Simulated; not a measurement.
The calculation used DFT PBE, scalar-relativistic, plane waves, PAW. Settings: cutoff 420 eV, Γ-centred meshes spaced at most about 0.3 Å⁻¹ (2π included), Gaussian smearing. No spin polarisation.

All energies are static (0 K, no zero-point motion).

Two forms of BeZn3Se4 were relaxed alike.

A.

Space group Pmm2 (No. 25). a = 3.945 Å, b = 7.905 Å, c = 5.609 Å, α = 90.00°, β = 90.00°, γ = 90.00°
| atom | site | symmetry | x | y | z |
| --- | --- | --- | --- | --- | --- |
| Be | 1c | mm2 | 0.5000 | 0.0000 | 0.5048 |
| Zn | 2g | m.. | 0.0000 | 0.7624 | 0.0004 |
| Zn | 1d | mm2 | 0.5000 | 0.5000 | 0.4983 |
| Se | 2h | m.. | 0.5000 | 0.7667 | 0.7358 |
| Se | 1a | mm2 | 0.0000 | 0.0000 | 0.2872 |
| Se | 1b | mm2 | 0.0000 | 0.5000 | 0.2373 |

B.

Space group P-43m (No. 215). a = 5.592 Å, b = 5.592 Å, c = 5.592 Å, α = 90.00°, β = 90.00°, γ = 90.00°
| atom | site | symmetry | x | y | z |
| --- | --- | --- | --- | --- | --- |
| Be | 1a | -43m | 0.0000 | 0.0000 | 0.0000 |
| Zn | 3c | -42.m | 0.0000 | 0.5000 | 0.5000 |
| Se | 4e | .3m | 0.2356 | 0.2356 | 0.7644 |

Question: Which would you expect to be lower, and how large is the difference?

Answer: They are level within the accuracy (under 1 meV/atom apart). A has Be and Zn ordered on zinc blende sites, space group Pmm2 (No. 25), 21.9 Å³/atom and a gap of 1.65 eV on its mesh; B has Be and Zn ordered on zinc blende sites, space group P-43m (No. 215), 21.9 Å³/atom and a gap of 1.76 eV. Counting Se atoms around Be and Zn (those within 1.25 times the shortest such distance or 1.15 times the sum of covalent radii), A and B both have Be 4, Zn 4. Both come from invented guesses. The lowest form computed isn't among them: it has Be and Zn ordered on zinc blende sites, space group I-42m (No. 121), 21.8 Å³/atom and lies 7 meV/atom below the best shown.

Kohn–Sham gaps at this level usually fall short of measured ones. Cells relaxed within their symmetry can be saddle points. Some candidate types were left out of the draw beforehand, so a known form may be missing.
